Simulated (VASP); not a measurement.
# Sn3Ge13 (Cm) in VASP: further runs

The runs below take Sn3Ge13 through band structure, with PBEsol, r2SCAN.

Program: VASP 6.6.1. These are calculated values, not measurements. Logs are shortened: lines on timing, memory, paths and dates and some standing lists are left out, and cuts for length are marked.

**1. The crystal as given**

The structure is monoclinic, space group Cm (No. 8). Conventional cell: a = 14.330 Å, b = 8.269 Å, c = 8.271 Å, α = 90.00°, β = 125.16°, γ = 90.00°. Sn (site symmetry m) has 4 Ge at 2.60 to 2.62 Å as nearest neighbours. Around Sn (site symmetry m) lie 3 Ge at 2.57 to 2.59 Å and 1 Sn at 2.71 Å. Around Sn (site symmetry m) lie 3 Ge at 2.59 to 2.60 Å and 1 Sn at 2.71 Å. Around Ge (site symmetry 1) lie 3 Ge at 2.45 to 2.51 Å and 1 Sn at 2.60 Å. Ge (site symmetry 1) is surrounded by 4 Ge at 2.47 to 2.55 Å. Ge (site symmetry m) is surrounded by 4 Ge at 2.49 to 2.54 Å. Around Ge (site symmetry m) lie 3 Ge at 2.48 to 2.50 Å and 1 Sn at 2.59 Å. Ge (site symmetry 1) has 2 Ge at 2.45 to 2.47 Å and 2 Sn at 2.57 to 2.60 Å as nearest neighbours.

The cell was built by a generator and needn't be a form met in nature.

**2. Band structure, PBEsol**

INCAR

```
SYSTEM = Sn3Ge13
ALGO = Fast
EDIFF = 1E-6
ENCUT = 520
GGA = PS
ICORELEVEL = 1
ISIF = 2
ISMEAR = 0
KPAR = 8
LASPH = .TRUE.
LCHARG = .FALSE.
LREAL = .FALSE.
LWAVE = .FALSE.
NBANDS = 126
NELM = 80
PREC = Accurate
SIGMA = 0.03
```

KPOINTS

```
k-points
0
G
  6 6 6
  0 0 0
```

POSCAR

```
Sn3Ge13                                 
1.0
    0.0026384065      5.8444952625     -5.8543062417
    5.8471336689      5.8471336689      0.0000000000
    5.8510483701     -0.0039147013     -5.8608474945
  Sn              Ge            
     3    13
Direct
     0.4999329636202001    0.9995085392922000    0.5010499577953930
     0.4868112964724239    0.5040190662021776    0.5051505711232280
     0.8888190462954282    0.3706841132567668    0.3698127271910312
     0.0039561372466129    0.9866842060168372    0.5046242621766798
     0.0039561372466129    0.5047353945598773    0.5046242621766798
     0.4990000650457856    0.9999456079239372    0.0000983095911319
     0.4990000650457856    0.5009560174391453    0.0000983095911319
     0.0011271406207315    0.9993304542335069    0.0002119509122548
     0.0043064481468605    0.5043767141865942    0.9869401234799510
     0.3660952478481891    0.3840439636902265    0.3651137936090146
     0.3660952478481891    0.8847469948525697    0.3651137936090146
     0.8886456916248856    0.8706503060408115    0.3700536962934986
     0.3701248415137688    0.3706734630812373    0.8885282323237567
     0.3701778702876882    0.8707528216967308    0.8883164863188502
     0.8759759005684260    0.3748888006349727    0.8751317619041920
     0.8759759005684260    0.8740035368924093    0.8751317619041920
```

KPOINTS_OPT

```
explicit points
6
Reciprocal
 0.0000000000  0.0000000000  0.0000000000 1
 0.3750000000  0.3750000000  0.7500000000 1
 0.5000000000  0.5000000000  0.5000000000 1
 0.6250000000  0.2500000000  0.6250000000 1
 0.5000000000  0.2500000000  0.7500000000 1
 0.5000000000  0.0000000000  0.5000000000 1
```

Potentials or basis: VASP PAW PBE potentials, release 64 (Sn_d, Ge_d).

Launch:

```
$ cat potpaw_PBE.64/Sn_d/POTCAR potpaw_PBE.64/Ge_d/POTCAR > POTCAR
$ mpirun -np 8 vasp_std > vasp.out
```

OUTCAR:

```text
SYSTEM = Sn3Ge13
   EDIFF = 1E-6
   ENCUT = 520
   GGA = PS
   ISIF = 2
   ISMEAR = 0
   LASPH = .TRUE.
   LREAL = .FALSE.
   NELM = 80
   PREC = Accurate

 ion  position               nearest neighbor table
   1  0.500  1.000  0.501-  11 2.60  10 2.60  14 2.62  12 2.62
   2  0.487  0.504  0.505-  10 2.57  11 2.57  13 2.59   3 2.71
   3  0.889  0.371  0.370-   9 2.59   5 2.60   4 2.60   2 2.71
   4  0.004  0.987  0.505-  11 2.45  12 2.47  16 2.51   3 2.60
   5  0.004  0.505  0.505-  10 2.45  12 2.47  15 2.51   3 2.60
   6  0.499  1.000  0.000-  11 2.47  14 2.50  13 2.51  16 2.55
[... 8 lines left out ...]
  15  0.876  0.375  0.875-   9 2.50   5 2.51   8 2.54   7 2.55
  16  0.876  0.874  0.875-   9 2.50   4 2.51   8 2.54   6 2.55

  LATTYP: Found a base centered monoclinic cell.
 ALAT       =    14.3299054197
 B/A-ratio  =     0.5770516618
 C/A-ratio  =     0.5771777994
 COS(beta)  =    -0.5758845099

  Lattice vectors:

 A1 = (  -5.8444952624,  -0.0026384064,  -5.8543062417)
 A2 = (   0.0026384065,   5.8444952625,  -5.8543062417)
 A3 = (   5.8484099636,  -5.8484099638,  -0.0065412528)

Analysis of symmetry for initial positions (statically):
=====================================================================
 Subroutine PRICEL returns:
 Original cell was already a primitive cell.

 Routine SETGRP: Setting up the symmetry group for a
 base centered monoclinic supercell.

 Subroutine GETGRP returns: Found  2 space group operations
 (whereof  2 operations were pure point group operations)
 out of a pool of  4 trial point group operations.

The static configuration has the point symmetry C_1h.

Analysis of symmetry for dynamics (positions and initial velocities):
=====================================================================
 Subroutine PRICEL returns:
 Original cell was already a primitive cell.

 Routine SETGRP: Setting up the symmetry group for a
 base centered monoclinic supercell.

 Subroutine GETGRP returns: Found  2 space group operations
 (whereof  2 operations were pure point group operations)
 out of a pool of  4 trial point group operations.

The dynamic configuration has the point symmetry C_1h.

 Subroutine INISYM returns: Found  2 space group operations
 (whereof  2 operations are pure point group operations),
 and found     1 'primitive' translations

----------------------------------------------------------------------------------------

                                     Primitive cell

  volume of cell :     400.6162

  direct lattice vectors                    reciprocal lattice vectors
     0.002638406  5.844495262 -5.854306242    -0.085541112  0.085541112 -0.085455227
     5.847133669  5.847133669  0.000000000     0.085559720  0.085464248  0.085359582
     5.851048370 -0.003914701 -5.860847494     0.085445640 -0.085445640 -0.085263937

  length of vectors
     8.272305205  8.269095736  8.281564810     0.148111983  0.148023179  0.147891358

  position of ions in fractional coordinates (direct lattice)
     0.499932964  0.999508539  0.501049958
     0.486811296  0.504019066  0.505150571
     0.888819046  0.370684113  0.369812727
     0.003956137  0.986684206  0.504624262
     0.003956137  0.504735395  0.504624262
     0.499000065  0.999945608  0.000098310
[... 8 lines left out ...]
     0.875975901  0.374888801  0.875131762
     0.875975901  0.874003537  0.875131762

  ion indices of the primitive-cell ions
   primitive index   ion index
                 1           1
                 2           2
                 3           3
                 4           4
                 5           5
                 6           6
[... 8 lines left out ...]
                15          15
                16          16

----------------------------------------------------------------------------------------

 KPOINTS: k-points

Automatic generation of k-mesh.
 Grid dimensions read from file:
 generate k-points for:    6    6    6

 Generating k-lattice:

  Cartesian coordinates                     Fractional coordinates (reciprocal lattice)
    -0.014256852  0.014256852 -0.014242538     0.166666667  0.000000000 -0.000000000
     0.014259953  0.014244041  0.014226597     0.000000000  0.166666667  0.000000000
     0.014240940 -0.014240940 -0.014210656     0.000000000  0.000000000  0.166666667

  Length of vectors
     0.024685330  0.024670530  0.024648560

  Shift w.r.t. Gamma in fractional coordinates (k-lattice)
     0.000000000  0.000000000  0.000000000

 Subroutine IBZKPT returns following result:
 ===========================================

 Found     68 irreducible k-points:

 Following reciprocal coordinates:
            Coordinates               Weight
  0.000000  0.000000  0.000000      1.000000
  0.166667  0.000000  0.000000      2.000000
  0.333333  0.000000  0.000000      2.000000
  0.500000  0.000000 -0.000000      1.000000
 -0.000000  0.166667 -0.000000      4.000000
  0.166667  0.166667 -0.000000      4.000000
[... 16 lines left out ...]
  0.333333  0.000000  0.166667      2.000000
  0.500000  0.000000  0.166667      2.000000
 [... further k-points ...]
   k-points           NKPTS =     68   k-points in BZ     NKDIM =     68   number of bands    NBANDS=    126
   number of dos      NEDOS =    301   number of ions     NIONS =     16
   total plane-waves  NPLWV = 262144
   dimension x,y,z NGX =    64 NGY =   64 NGZ =   64
   dimension x,y,z NGXF=   128 NGYF=  128 NGZF=  128
   ions per type =               3  13
   NGX,Y,Z   is equivalent  to a cutoff of  12.86, 12.87, 12.85 a.u.
   NGXF,Y,Z  is equivalent  to a cutoff of  25.72, 25.73, 25.69 a.u.
 SYSTEM =  Sn3Ge13
   PREC   = accura    normal or accurate (medium, high low for compatibility)
   ISTART =      0    job   : 0-new  1-cont  2-samecut
   ICHARG =      2    charge: 1-file 2-atom 10-const
   ISPIN  =      1    spin polarized calculation?
   LNONCOLLINEAR =      F non collinear calculations
   LSORBIT =      F    spin-orbit coupling
   LASPH  =      T    aspherical Exc in radial PAW
   ENCUT  =  520.0 eV  38.22 Ry    6.18 a.u.  15.38 15.38 15.40*2*pi/ulx,y,z
   NELM   =     80;   NELMIN=  2; NELMDL= -5     # of ELM steps
   EDIFF  = 0.1E-05   stopping-criterion for ELM
   LREAL  =      F    real-space projection
   EDIFFG = 0.1E-04   stopping-criterion for IOM
   NSW    =      0    number of steps for IOM
   IBRION =     -1    ionic relax: 0-MD 1-quasi-New 2-CG
   NFREE  =      0    steps in history (QN), initial steepest desc. (CG)
   ISIF   =      2    stress and relaxation
   ISYM   =      2    0-nonsym 1-usesym 2-fastsym
   POTIM  = 0.5000    time-step for ionic-motion
   TEBEG  =    0.0;   TEEND  =   0.0 temperature during run
   PSTRESS=    0.0 pullay stress
   NELECT =     224.0000    total number of electrons
   NUPDOWN=      -1.0000    fix difference up-down
   EMIN   =  10.00;   EMAX   =-10.00  energy-range for DOS
   EFERMI =   0.00;   METHOD = LEGACY
   ISMEAR =     0;   SIGMA  =   0.03  broadening in eV -4-tet -1-fermi 0-gaus
   EFERMI_NEDOS =   21; number of points for ismear=-14 and -15
   IALGO  =     68    algorithm
   IMIX   =      4    mixing-type and parameters
     AMIX     =   0.40;   BMIX     =  1.00
     AMIX_MAG =   1.60;   BMIX_MAG =  1.00
  volume/ion in A,a.u.               =      25.04       168.97
  Fermi-wavevector in a.u.,A,eV,Ry     =   1.348698  2.548669 24.748804  1.818986
  Thomas-Fermi vector in A             =   2.476345
   LORBIT       =      0    0 simple, 1 ext, 2 COOP (PROOUT), +10 PAW based schemes
   GGA     = PS    functional components
   LHFCALC =     F    Hartree Fock is set to
   AEXX    =    0.0000 exact exchange contribution
   IVDW    =     0    specifies the selected vdW correction
   LEPSILON=     F    determine dielectric tensor
   LRPA    =     F    only Hartree local field effects (RPA)
 non-spin polarized calculation
 RMM-DIIS sequential band-by-band and
 Gauss-broadening in eV      SIGMA  =   0.03
  energy-cutoff  :      520.00
  volume of cell :      400.62
 maximum number of plane-waves:     10849
 NGX is ok and might be reduce to    64
   NGX = 31   NGY = 31   NGZ = 31

 number of electron     223.9999961 magnetization

 Free energy of the ion-electron system (eV)
  ---------------------------------------------------
  ext. energy  EPLUGINS =         0.00000000
  ---------------------------------------------------
  free energy    TOTEN  =       -76.10551259 eV

  energy without entropy =      -76.10424664  energy(sigma->0) =      -76.10487962

 the core state eigenenergies are
   1-  1s -28997.8888  2s  -4369.4176  2p  -3921.0354  3s   -835.6242  3p   -689.1717
       3d   -463.8902  4s   -124.4882  4p    -80.2593
   2-  1s -28997.7163  2s  -4369.2586  2p  -3920.8749  3s   -835.4710  3p   -689.0184
       3d   -463.7368  4s   -124.3448  4p    -80.1172
   3-  1s -28997.7639  2s  -4369.3034  2p  -3920.9201  3s   -835.5131  3p   -689.0605
       3d   -463.7792  4s   -124.3823  4p    -80.1541
   4-  1s -10950.2002  2s  -1362.0106  2p  -1188.8750  3s   -158.8522  3p   -105.9790

   5-  1s -10950.2002  2s  -1362.0106  2p  -1188.8750  3s   -158.8522  3p   -105.9790

   6-  1s -10950.3715  2s  -1362.1614  2p  -1189.0281  3s   -158.9995  3p   -106.1261

   7-  1s -10950.3715  2s  -1362.1614  2p  -1189.0281  3s   -158.9995  3p   -106.1261

   8-  1s -10950.4055  2s  -1362.1917  2p  -1189.0590  3s   -159.0268  3p   -106.1532

   9-  1s -10950.2237  2s  -1362.0315  2p  -1188.8963  3s   -158.8705  3p   -105.9972
[... 9 lines left out ...]
  14-  1s -10950.2701  2s  -1362.0732  2p  -1188.9386  3s   -158.9086  3p   -106.0352

  15-  1s -10950.4171  2s  -1362.2011  2p  -1189.0687  3s   -159.0351  3p   -106.1615

  16-  1s -10950.4171  2s  -1362.2011  2p  -1189.0687  3s   -159.0351  3p   -106.1615

 E-fermi :   4.8905     XC(G=0):  -9.8302

 val. band max:        4.8882048499   @ k =   0.0000  -0.1667   0.1667
 cond. band min:       4.8942085495   @ k =  -0.1667   0.0000   0.1667
 fundamental gap:      0.0060036996
 Fermi energy:         4.8904701716

 k-point     1 :       0.0000    0.0000    0.0000
  band No.  band energies     occupation
      1     -19.9583      2.00000
      2     -19.9452      2.00000
      3     -19.9382      2.00000
      4     -19.9337      2.00000
      5     -19.9228      2.00000
      6     -19.9222      2.00000
[... 3037 lines left out ...]
    123       8.1029      0.00000
    124       8.3582      0.00000

 [... further k-points ...]

 [bands above 124 left out]

------------------------ aborting loop because EDIFF is reached ----------------------------------------

  FORCE on cell =-STRESS in cart. coord.  units (eV):
  Direction    XX          YY          ZZ          XY          YZ          ZX
  --------------------------------------------------------------------------------------
  -------------------------------------------------------------------------------------
  Total       -0.0999921     -0.0999921     -0.0882591     -0.0138483     -0.0024369      0.0024368
  in kB       -0.3998965     -0.3998965     -0.3529729     -0.0553834     -0.0097457      0.0097454
  external PRESSURE =      -0.3842553 kB  Pullay stress =       0.0000000 kB

 VOLUME and BASIS-vectors are now :
 -----------------------------------------------------------------------------
  energy-cutoff  :      520.00
  volume of cell :      400.62
      direct lattice vectors                 reciprocal lattice vectors
     0.002638406  5.844495262 -5.854306242    -0.085541112  0.085541112 -0.085455227
     5.847133669  5.847133669  0.000000000     0.085559720  0.085464248  0.085359582
     5.851048370 -0.003914701 -5.860847494     0.085445640 -0.085445640 -0.085263937

 POSITION                                       TOTAL-FORCE (eV/Angst)
 -----------------------------------------------------------------------------------
      8.77725      8.76415     -5.86334         0.000308     -0.000308      0.001453
      5.90401      5.79026     -5.81055         0.000769     -0.000769     -0.000363
      4.33358      7.36069     -7.37083         0.001647     -0.001647      0.001579
      8.72187      5.79042     -2.98069         0.001421     -0.000229     -0.003029
      5.90385      2.97240     -2.98069         0.000229     -0.001421     -0.003029
      5.84871      8.76322     -2.92188        -0.000965      0.001025     -0.001214
[... 8 lines left out ...]
      7.31477      7.30824    -10.25724         0.000549      0.000356     -0.002358
     10.23316     10.22663    -10.25724        -0.000356     -0.000549     -0.002358
 -----------------------------------------------------------------------------------
    total drift:                               -0.000634      0.000633      0.001884

  FREE ENERGIE OF THE ION-ELECTRON SYSTEM (eV)
  ---------------------------------------------------
  free  energy   TOTEN  =       -76.1055125889 eV

  energy  without entropy=      -76.1042466443  energy(sigma->0) =      -76.10487962
```

Run time: 15 min. Hardware: 8 MPI ranks of Intel Xeon 6975P-C (Granite Rapids), shared host; peak memory 3.5 GiB.

What came out:

```
Free energy             : -76.1055 eV
Pressure                : 0.0 GPa
Largest force           : 0.006 eV/Å
Band gap along the path : none (metal or under the smearing width)
```

Forces on the atoms (eV/Å):
```
Sn   0.000  0.000  0.001
Sn   0.001 -0.001  0.000
Sn   0.002 -0.002  0.002
Ge   0.001  0.000 -0.003
Ge   0.000 -0.001 -0.003
Ge  -0.001  0.001 -0.001
Ge  -0.001  0.001 -0.001
Ge   0.000  0.000 -0.003
Ge   0.001 -0.001 -0.006
Ge   0.000  0.001  0.006
Ge  -0.001  0.000  0.006
Ge   0.001 -0.001  0.002
Ge  -0.001  0.001  0.003
Ge  -0.002  0.002  0.002
Ge   0.001  0.000 -0.002
Ge   0.000 -0.001 -0.002
```

Levels at points of the mesh, in eV from the Fermi level:
```
           k point  band 109  band 110  band 111  band 112  band 113  band 114  band 115  band 116
(0.00, 0.00, 0.00)     -0.94     -0.82     -0.29     -0.17      0.08      0.17      0.17      0.20
(0.50, 0.00, 0.00)     -0.90     -0.89     -0.65     -0.53      0.21      0.54      1.13      1.21
(0.00, 0.50, 0.00)     -0.85     -0.83     -0.64     -0.54      0.22      0.43      1.19      1.21
(0.50, 0.50, 0.00)     -1.47     -1.39     -1.22     -1.09      0.89      0.95      1.58      1.70
(0.00, 0.00, 0.50)     -1.04     -1.03     -0.47     -0.46     -0.02      0.86      1.06      1.07
(0.50, 0.00, 0.50)     -1.63     -1.42     -1.07     -1.02      0.86      0.97      1.40      1.64
```

Core levels (eV, on the scale of the bands):
| atom | levels |
| --- | --- |
| 1 Sn | 1s -28997.9, 2s -4369.4, 2p -3921.0, 3s -835.6, 3p -689.2, 3d -463.9, 4s -124.5, 4p -80.3 |
| 2 Sn | 1s -28997.7, 2s -4369.3, 2p -3920.9, 3s -835.5, 3p -689.0, 3d -463.7, 4s -124.3, 4p -80.1 |
| 3 Sn | 1s -28997.8, 2s -4369.3, 2p -3920.9, 3s -835.5, 3p -689.1, 3d -463.8, 4s -124.4, 4p -80.2 |
| 4 Ge | 1s -10950.2, 2s -1362.0, 2p -1188.9, 3s -158.9, 3p -106.0 |
| 5 Ge | 1s -10950.2, 2s -1362.0, 2p -1188.9, 3s -158.9, 3p -106.0 |
| 6 Ge | 1s -10950.4, 2s -1362.2, 2p -1189.0, 3s -159.0, 3p -106.1 |

Caveat: the PAW data sets were made with another functional, which shifts forces and pressure a little; spin-orbit coupling is left out, which moves the levels of the heavy elements.

(Continued in part 2 of 2.)
